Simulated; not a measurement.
Relaxation of WP (NiAs-type structure), step by step

The computed numbers are results of PBEsol, scalar-relativistic (no spin polarisation) in a plane-wave PAW code at 420 eV, Γ-centred 10×10×6 mesh, 0.05 eV Gaussian smearing. The datasets are the program's generated set soft_2.

The start was a prototype's sites filled with these elements. The Crystallography Open Database lists the compound in space group Pnma, so this is a trial structure.

```yaml
crystal:
  lattice:
    - [3.6440562289, 0.0, 0.0]
    - [-1.8220281144, 3.155845267, 0.0]
    - [0.0, 0.0, 5.0789222488]
  atoms:
    - { symbol: W, position: [0.0, 0.0, 0.0] }
    - { symbol: W, position: [0.0, 0.0, 0.5] }
    - { symbol: P, position: [0.3333333333, 0.6666666667, 0.25] }
    - { symbol: P, position: [0.6666666667, 0.3333333333, 0.75] }
basis:
  ecutwfc: 420
  ecutrho_ratio: 4
kpoints:
  mp_grid: { grid: [10, 10, 6] }
hamiltonian:
  xc: pbesol
scf:
  occupations: { method: gaussian, width: 0.05 }
output:
  forces: true
  stress: true
  eigenvalues: true
relax:
  f_tol: 0.01
  max_steps: 60
  cell: { stress_tol: 0.04 }
```

Launched as:
```sh
dft run input.yaml --threads 4 --pin off --max-ram 4096MiB --backend cpu --events-out ev --progress --plain --runs-dir out
```

Positions (Å) and forces (eV/Å) at the first step:

```xyz
4
Lattice="3.644 0.000 0.000 -1.822 3.156 0.000 0.000 0.000 5.079" Properties=species:S:1:pos:R:3:forces:R:3 pbc="T T T"
W     0.000    0.000    0.000    0.000    0.000    0.000
W     0.000    0.000    2.539    0.000    0.000    0.000
P     0.000    2.104    1.270    0.000    0.000    0.000
P     1.822    1.052    3.809    0.000    0.000    0.000
```

**Question.** Where does the relaxation end?

**Answer.** After 12 further evaluations the energy is 523.9 meV/atom lower and the largest force component 0.000 eV/Å; space group P6_3/mmc.
```xyz
4
Lattice="3.198 0.000 0.000 -1.599 2.770 0.000 0.000 0.000 6.430" Properties=species:S:1:pos:R:3 pbc="T T T"
W     0.000    0.000    0.000
W     0.000    0.000    3.215
P     0.000    1.846    1.607
P     1.599    0.923    4.822
```

The course:

```
step  E − E(end) (meV/atom)  largest force component (eV/Å)  P (GPa)  a (Å)  b (Å)  c (Å)  accepted
   1                 523.87                           0.000    18.36  3.644  3.644  5.079       yes
   2                 447.90                           0.000    -1.57  3.682  3.682  5.326       yes
   3                 431.77                           0.000    -1.73  3.636  3.636  5.425       yes
   4                 310.83                           0.000    -2.00  3.510  3.510  5.672       yes
   5                 154.50                           0.000    -2.82  3.402  3.402  5.920       yes
   6                  40.77                           0.000     1.39  3.273  3.273  6.164       yes
   7                  18.57                           0.000     2.51  3.185  3.185  6.393       yes
   8                  16.64                           0.000     0.01  3.209  3.209  6.367       yes
   9                  16.63                           0.000     0.01  3.208  3.208  6.370       yes
  10                   1.51                           0.000     1.29  3.208  3.208  6.370       yes
  11                   0.04                           0.000     0.16  3.199  3.199  6.422       yes
  12                   0.02                           0.000     0.00  3.198  3.198  6.430       yes
  13                   0.00                           0.000     0.00  3.198  3.198  6.430       yes
```

Late in the path the plane-wave basis is renewed for the changed cell, which shifts energy and pressure at the same geometry (Pulay error), so rows before the renewal hold an offset.

Step 4 in full:

```xyz
4
Lattice="3.510 0.000 0.000 -1.755 3.040 0.000 0.000 0.000 5.672" Properties=species:S:1:pos:R:3:forces:R:3 pbc="T T T"
W     0.000    0.000    0.000    0.000    0.000    0.000
W     0.000    0.000    2.836    0.000    0.000    0.000
P     0.000    2.026    1.418    0.000    0.000    0.000
P     1.755    1.013    4.254    0.000    0.000    0.000
```

Scalar-relativistic only: spin–orbit splittings of the heavy atoms' levels are missing.

Wall-clock times with 4 atoms in the input: PBEsol single point, 9.7 s; PBEsol cell relaxation, 27 s. They ran on 4 threads (processor not recorded). The times give a sense of scale, and aren't a controlled comparison. The program was a development build.
